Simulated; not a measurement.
rocksalt-structured ThAs

The computed numbers are results of HSE06, scalar-relativistic (no spin polarisation) in a plane-wave PAW code at 420 eV, Γ-centred 6×6×6 mesh, 0.05 eV Gaussian smearing. The datasets are the program's generated set soft_2.

```
Th As
1.0
     0.00000    2.99224    2.99224
     2.99224    0.00000    2.99224
     2.99224    2.99224    0.00000
Th As
1 1
Direct
  0.50000 0.50000 0.50000
  0.00000 0.00000 0.00000
```

The start was a prototype's sites filled with these elements; the Crystallography Open Database holds the compound in this structure.

The volume is at zero pressure for this level.

Path: Γ–X–U | K–Γ–L–W–X, with Γ = (0.000, 0.000, 0.000), X = (0.500, 0.000, 0.500), U = (0.625, 0.250, 0.625), K = (0.375, 0.375, 0.750), L = (0.500, 0.500, 0.500), W = (0.500, 0.250, 0.750) in reciprocal vectors of the calculation's cell.

Is it a metal or an insulator, and if it has a gap, where are the band edges on this path?

A metal: bands cross the Fermi level.

Levels between -3 and 3 eV from the Fermi level at the path's named points:
| point | below E_F (eV) | above E_F (eV) |
| --- | --- | --- |
| Γ | -2.07 -2.07 -2.07 -0.02 -0.02 -0.02 | 1.24 1.24 1.68 2.39 |
| X | -2.97 -2.45 -2.20 -2.20 | 2.61 2.65 2.82 2.92 2.92 |
| U and K | -0.62 | 2.19 2.23 2.71 2.92 |
| L |  | 1.26 2.19 2.19 |
| W |  | 0.72 0.72 2.77 2.77 2.85 2.99 |

The calculation's cell holds 27 valence electrons, an odd number. Without magnetic order each band takes two, so one stays part-filled and the crystal must be a metal. (Only strong correlation, outside this picture, could make a Mott insulator of it.) A formal count (Th⁴⁺, As³⁻) leaves 1 electron a formula unit beyond the anions' closed shells. It goes into the bands above the anion p states, which fits the metal found.

Scalar-relativistic only: spin–orbit splittings of the heavy atoms' levels are missing. Spin polarisation wasn't tried. For a metal under a hybrid functional this mesh is coarse.

Timing: a run of the HSE06 single point behind this (2 atoms in its input) took 2.8 min of wall time on 4 threads of Arm Neoverse V1, with a peak memory of 1.9 GiB. Command: `dft run input.yaml --threads 4 --pin off --max-ram 8192MiB --backend cpu --events-out ev --progress --plain --runs-dir out`. The host was shared, so the time is rough. The program was a development build.
